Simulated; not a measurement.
## Rb4I2O: reading a single point

```yaml
crystal:
  lattice:
    - [0.00000, 5.59696, 0.00000]
    - [5.59696, 0.00000, 0.00000]
    - [2.79848, 2.79848, -8.86733]
  atoms:
    - { symbol: I, position: [0.35614, 0.35614, 0.28772] }
    - { symbol: I, position: [0.64386, 0.64386, 0.71228] }
    - { symbol: O, position: [0.00000, 0.00000, 0.00000] }
    - { symbol: Rb, position: [0.15489, 0.15489, 0.69022] }
    - { symbol: Rb, position: [0.84511, 0.84511, 0.30978] }
    - { symbol: Rb, position: [0.50000, 0.00000, 0.00000] }
    - { symbol: Rb, position: [0.00000, 0.50000, 0.00000] }
```

Single point with PBE, no spin polarisation. Cutoff 420 eV, PAW datasets, 6×6×6 Γ-centred k mesh, fermi-dirac filling (width 0.1 eV).

(1) Is it stable against the elements?

(2) What is the band gap?

(3) What is the character of the valence top and the conduction bottom?

(4) Which atom feels the largest force, and which way?

Origin: a known structure type with other elements, at an estimated volume, so it need not be a known compound. 

Answers

(1) -1.29 eV an atom against the elements' usual phases (free molecules for gases, crystals otherwise, with no correction for O₂ or N₂), so it is bound against them; other compounds may still compete. Relaxing would lower it.

(2) The gap is 0.75 eV, direct at the points sampled.

(3) Within 0.7 eV of the edges, the states project mainly on O p (89 %) below the gap and on Rb s (77 %) above it.

(4) The largest is on Rb4 (and as large on other atoms): 0.26 eV/Å, components (0.00, 0.00, -0.26). It makes 0° with the line to a nearest neighbour, O3 at 2.75 Å, pointing towards it.

The run behind this (7 atoms in its input) needed 1.7 min of wall time on one thread (processor not recorded). The program was a development build.
